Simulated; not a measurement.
Runs of the program on ZrAs. The structure is hexagonal, space group P6/mmm (No. 191). Conventional cell: a = 3.104 Å, b = 3.104 Å, c = 5.401 Å, α = 90.00°, β = 90.00°, γ = 120.00°. Around Zr (site symmetry 6/mmm) lie 2 As at 2.70 Å and 6 Zr at 3.10 Å. Around As (site symmetry 6/mmm) lie 2 Zr at 2.70 Å and 6 As at 3.10 Å. The cell was built by a generator and needn't be a form met in nature.

```tsv
task	level	spin	cell	k mesh	cutoff (eV)	points for each segment of the path	gap on the mesh (eV)	pressure (GPa)	relaxed volume (Å³/atom)
single point	HF	off	as given	5 × 5 × 3	420	-	none	10.1	-
band structure	HSE06	off	as given	5 × 5 × 3	420	4	none	1.1	-
single point	B3LYP	off	as given	5 × 5 × 3	420	-	none	5.6	-
single point	PBE0	SOC, no magnetisation	as given	4 × 4 × 2	420	-	none	-1.2	-
relaxation of cell and atoms	B3LYP	off	relaxed	5 × 5 × 3	420	-	none	0.0	(b)
relaxation of cell and atoms	HSEsol	off	relaxed	5 × 5 × 3	420	-	none	0.0	(a)
single point	r2SCAN0	off	as given	5 × 5 × 3	500	-	none	(c)	-
band structure	HSEsol	off	as given	5 × 5 × 3	420	4	none	-1.2	-
single point	PBEsol0	off	as given	5 × 5 × 3	420	-	none	-1.1	-
relaxation of cell and atoms	PBE0	off	relaxed	5 × 5 × 3	420	-	none	0.0	23.18
single point	HSE06	SOC, no magnetisation	as given	4 × 4 × 2	420	-	none	-1.1	-
single point	r2SCANh	off	as given	5 × 5 × 3	500	-	none	1.9	-
```

Alike in all rows: potentials or basis built-in PAW; smearing fermi-dirac 0.05 eV; the mesh is coarse, so values aren't converged.

Task: Estimate the missing entries.

Result: (a) 22.36; (b) 24.20; (c) 1.3.

Caveats: all runs use coarse meshes; the PAW data sets come from PBE, with cores solved anew for the run's functional, which leaves a small shift of forces and pressure; the thresholds are loose for stress (some runs); the plane-wave basis is chosen anew once the cell has moved, so the energies of steps on either side of that aren't comparable (some runs).

A k mesh can miss the band edges, and rows without SOC leave out spin-orbit coupling on As, Zr.

A gap of «none» marks a metal or a gap under the smearing width.

Timing: 12 timed runs behind this (inputs of 2 atoms) took 9.5 s to 3.5 min of wall time each (median 50 s), on 2 threads of AMD EPYC 7R13 (Zen 3) or Arm Neoverse N1, plus one NVIDIA H100 GPU for 10 of the runs. Among them: PBEsol0 single point, 9.5 s on one NVIDIA H100 GPU, with 2 threads; HSE06 single point with spin-orbit coupling, 38 s on one NVIDIA H100 GPU, with 2 threads; r2SCAN0 single point, 57 s on one NVIDIA H100 GPU, with 2 threads; HSEsol cell relaxation, 3.5 min on one NVIDIA H100 GPU, with 2 threads. The times give a sense of scale, and aren't a controlled comparison. The hosts were shared, so the times are rough. The program was a development build.
